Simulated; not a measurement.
# SiSnSe3: input and output

Input file of the program:

```yaml
crystal:
  lattice:
    - [3.325295, 5.759579, 0.0]
    - [-3.325295, 5.759579, 0.0]
    - [0.0, 0.0, 6.706319]
  atoms:
    - { symbol: Sn, position: [0.3333, 0.3334, 0.4999] }
    - { symbol: Si, position: [0.0, 0.0, 0.3382] }
    - { symbol: Se, position: [0.0, 0.6601, 0.23403] }
    - { symbol: Se, position: [0.3399, 0.0, 0.23403] }
    - { symbol: Se, position: [0.6601, 0.3399, 0.23403] }
  symmetry: { tolerance: 0.0003 }
kpoints:
  mp_grid: { grid: [6, 6, 5], shift: [0, 0, 0] }
  band_path:
    path:
      - [0.0, 0.0, 0.0]
      - [8.0e-08, -0.5, 0.0]
      - [0.33333341, -0.33333333, 0.0]
      - [0.0, 0.0, 0.0]
      - [0.0, 0.0, 0.5]
      - [8.0e-08, -0.5, 0.5]
      - [0.33333341, -0.33333333, 0.5]
      - [0.0, 0.0, 0.5]
      - [8.0e-08, -0.5, 0.5]
      - [8.0e-08, -0.5, 0.0]
      - [0.33333341, -0.33333333, 0.5]
    npoints: 6
magnetization:
  spin_polarized: false
scf:
  occupations: { method: fermi_dirac }
  lower_state_search: "off"
  max_iter: 200
hamiltonian:
  pseudopotentials: { kind: paw }
  xc: r2scan
basis:
  ecutwfc: 500
  fft_grid_basis: typed
output:
  forces: true
  stress: true
  eigenvalues: true
  bader: true
  populations: true
  elf: true
  write_potential: true
  volumetric_format: npy
  dos:
    e_range: [-12, 8]
    de: 0.05
    projected: { site_lists: { Se: [Se], Si: [Si], Sn: [Sn] } }
checkpoint:
  read: saved_state
```

The saved state is an earlier solution for the same cell, perhaps on another mesh. 

Output (shortened):

```
SCF iter   1: F=-23112.1244 eV  Δρ=3.31e-4  dr2=3.17e-4  dr2_τ=3.38e-5
SCF iter   2: F=-23112.1248 eV  Δρ=1.67e-4  dr2=6.67e-5  dr2_τ=6.20e-6
SCF iter   3: F=-23112.1248 eV  Δρ=5.23e-5  dr2=1.30e-5  dr2_τ=3.75e-7
SCF iter   4: F=-23112.1248 eV  Δρ=2.14e-5  dr2=3.34e-6  dr2_τ=7.58e-8
SCF iter   5: F=-23112.1248 eV  Δρ=7.67e-6  dr2=3.54e-7  dr2_τ=8.98e-9
SCF iter   6: F=-23112.1248 eV  Δρ=2.27e-6  dr2=3.25e-8  dr2_τ=2.85e-10
Free energy (F): -23112.1248 eV
Harris-Foulkes:  -23112.1248 eV  (|F-HF|=1.82e-7)
Internal energy: -23112.1044 eV  (E = F + TS)
E sigma→0 (E₀):  -23112.1146 eV
Entropy (-TS):   -0.0204 eV (-4.074 meV/atom)
Fermi energy:    0.9833 eV
--- Per-component energies (eV) ---
  E_band       = -1726.7332
  E_kinetic    = 570.4749
  E_local      = -12979.3380  (includes V_loc(G=0)·N_el)
  E_nonlocal   = -1794.4521
  E_hartree    = 6329.1434
  E_xc         = -715.0058
  E_vxc        = -464.3947  (∫ρ·V_xc dr)
  E_paw        = -10451.3780  (= ΣΔE_a)
  E_vpaw       = 257.2376  (= ΣTr[D̂ρ^β])
  E_aug_tail   = -0.0006  (compensation charges beyond the density's cutoff)
  E_vtau       = 25.4480  (kinetic-family band-sum trace: ∫τ·v_τ [+ j·A + Jᵃ·Aᵃ] dr)
  E_ewald      = -4066.9128
  E_core_change = -4.6354  (= ΣΔE_core)
  E_smearing   = -0.0204  (= −TS)
--- Forces (eV/Å), atoms counted from 1 ---
  atom   1  Sn     0.0000     0.0000    -1.4601
  atom   2  Si     0.0000     0.0000    -2.8209
  atom   3  Se    -0.3910     1.3829     1.4270
  atom   4  Se    -1.0021    -1.0301     1.4270
  atom   5  Se     1.3931    -0.3528     1.4270
--- Stress (GPa, compression-positive) ---
       -3.5200       0.0000       0.0000
        0.0000      -3.5200       0.0000
        0.0000       0.0000      -3.0876
  P = ⅓ Tr σ = -3.3759 GPa (-33.759 kbar)
--- Löwdin populations: 5 sites ---
  site symbol       q [e]
     0     Sn     13.5476
     1     Si      3.5299
     2     Se     16.2278
     3     Se     16.2278
     4     Se     16.2278
  spilling = 0.0036 (of n_electrons = 66.0000)
--- Bader charges: 5 sites ---
  site symbol  charge [e]  shift [e]
     0     Sn      0.8550     0.0004
     1     Si      1.3122     0.0191
     2     Se     -0.7224     0.0065
     3     Se     -0.7224     0.0065
     4     Se     -0.7224     0.0065
```

Origin: a known structure type with other elements, at an estimated volume, so it need not be a known compound. Caveats: the exchange-correlation potential is rough where the density is thin; atoms or cell far from equilibrium.

Time and hardware: the run behind this (5 atoms in its input) needed 3.1 min (wall time) on one thread (processor not recorded). The program was a development build.
